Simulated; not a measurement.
# CrSe2: the cost of one run

Computed with an electronic-structure code (DFT PBE, scalar-relativistic, plane waves, PAW, unless a step's input says otherwise).

1 further run of the same task is left out (it didn't finish). Runs told in other sessions of the task aren't counted.

## 1. The system as given

It takes space group P-3m1 (No. 164, trigonal). The conventional cell has a = 3.528 Å, b = 3.528 Å, c = 17.000 Å, α = 90.00°, β = 90.00°, γ = 120.00°. Cr (site symmetry -3m) is surrounded by 6 Se at 2.49 Å. Se (site symmetry 3m) is surrounded by 3 Cr at 2.49 Å.

Coordinates:

```
CELL_PARAMETERS angstrom
3.52807 0.00000 0.00000
-1.76403 3.05539 0.00000
0.00000 0.00000 17.00000
ATOMIC_POSITIONS crystal
Cr 0.00000 0.00000 0.50000
Se 0.33333 0.66667 0.58393
Se 0.66667 0.33333 0.41607
```

Recipe of the guess: species swapped into a sheet modelled on a layer of CrSe2. The dimensions are guesses.

It is a sheet, periodic along a and b, with vacuum along c; volumes and pressures of the box carry no meaning, and space groups named for it are those of the box.

## 2. The guess as it stands, on a coarse mesh

File input.yaml:

```yaml
crystal:
  lattice:
    - [3.528066, 0.0, 0.0]
    - [-1.764033, 3.055395, 0.0]
    - [0.0, 0.0, 17.0]
  atoms:
    - { symbol: Cr, position: [0.0, 0.0, 0.5], spin: 3.0 }
    - { symbol: Se, position: [0.33333333, 0.66666667, 0.58392928] }
    - { symbol: Se, position: [0.66666667, 0.33333333, 0.41607072] }
  periodic: [true, true, false]
basis:
  ecutwfc: 420
kpoints:
  mp_grid: { grid: [6, 6, 1] }
hamiltonian:
  xc: pbe
scf:
  occupations: { method: gaussian, width: 0.1 }
  lower_state_search: "off"
output:
  forces: true
  stress: true
  eigenvalues: true
  populations: true
magnetization:
  spin_polarized: true
```

The run is started by

```
$ dft run input.yaml --threads 1 --pin off --max-ram 2560MiB --backend cpu --events-out ev --progress --plain --runs-dir out
```

**Question.** How long does this run take on 1 thread of Intel Xeon at 2.50GHz (Skylake/Cascade Lake), shared host, and how much memory does it need?

About 36 s, with a peak of 0.62 GiB.
